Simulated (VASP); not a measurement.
A run of VASP 6.6.1:

The input INCAR:

```
SYSTEM = HgO
PREC = Accurate
ENCUT = 520
EDIFF = 1E-6
ISMEAR = 0
SIGMA = 0.05
LREAL = .FALSE.
LASPH = .TRUE.
NELM = 80
ALGO = Normal
ISIF = 2
LWAVE = .FALSE.
LCHARG = .FALSE.
GGA = PS
NBANDS = 16
```

Contents of KPOINTS:

```
Automatic mesh
0
G
  10 10 10
  0 0 0
```

Contents of POSCAR:

```
HgO
1.0
    0.0000000000      2.5980308663      2.5980308663
    2.5980308663      0.0000000000      2.5980308663
    2.5980308663      2.5980308663      0.0000000000
Hg O
1 1
Direct
    0.0000000000      0.0000000000      0.0000000000
    0.2500000000      0.2500000000      0.2500000000
```

Potentials or basis: VASP PAW PBE potentials, release 64 (Hg, O).

The run is started by

```bash
$ cat potpaw_PBE.64/Hg/POTCAR potpaw_PBE.64/O/POTCAR > POTCAR
$ mpirun -np 1 vasp_std > vasp.out
```

Hardware: 1 thread of Intel(R) Xeon(R) Platinum 8488C (Sapphire Rapids), on a shared host.

Question: How long does it take, and how much memory?

Answer: Run time: 21 s on 1 thread of Intel(R) Xeon(R) Platinum 8488C (Sapphire Rapids) (shared host), peak memory 0.16 GiB. Counts: scf iterations 13, k points 47.
